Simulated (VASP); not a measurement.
Crystal: BiB2As.

```
As Bi B
1.0
     1.81775    1.04948    5.96274
    -1.81775    1.04948    5.96274
     0.00000   -2.09896    5.96274
As Bi B
1 1 2
Cartesian
  0.0000 0.0000 0.0343
  0.0000 0.0000 8.9302
  0.0000 0.0000 11.3172
  0.0000 0.0000 2.0786
```

The cell was built by a generator and needn't be a form met in nature.

Base run:

| Property | Result |
| --- | --- |
| Program | VASP 6.6.1 |
| Functional | PBE |
| Potentials or basis | VASP PAW PBE potentials, release 64 (As, Bi_d, B) |
| Cutoff | 520 eV |
| k mesh | 6 × 6 × 6 |
| Occupations | gaussian, width 0.01 eV |
| Spin | no spin polarisation |

Its results: band gap on the k mesh 0.37 eV, indirect (least direct gap 0.54 eV); pressure 1.7 GPa; largest force 0.108 eV/Å.

Q: The run is repeated on the same cell with these changes: functional from PBE to r2SCAN; further incar settings from ALGO = Normal; EDIFF = 1e-07; NBANDS = 21 to ALGO = Normal; EDIFF = 1e-06; NBANDS = 21. What comes out?

A: Band gap on the k mesh 0.47 eV, indirect (least direct gap 0.66 eV); pressure -0.1 GPa; largest force 0.025 eV/Å.

Caveats: spin-orbit coupling is left out, which as a rule narrows the gap of such compounds by several tenths of an eV; the PAW data sets were made with another functional, which shifts forces and pressure a little (some runs).

A k mesh can miss the band edges.

Wall-clock times with 4 atoms in the input: PBE single point, 61 s; r2SCAN single point, 3.5 min. They ran on one MPI rank of Intel Xeon Platinum 8488C (Sapphire Rapids). Launch command: `mpirun -np 1 vasp_std > vasp.out`. This isn't a like-for-like benchmark. The hosts were shared with other jobs.
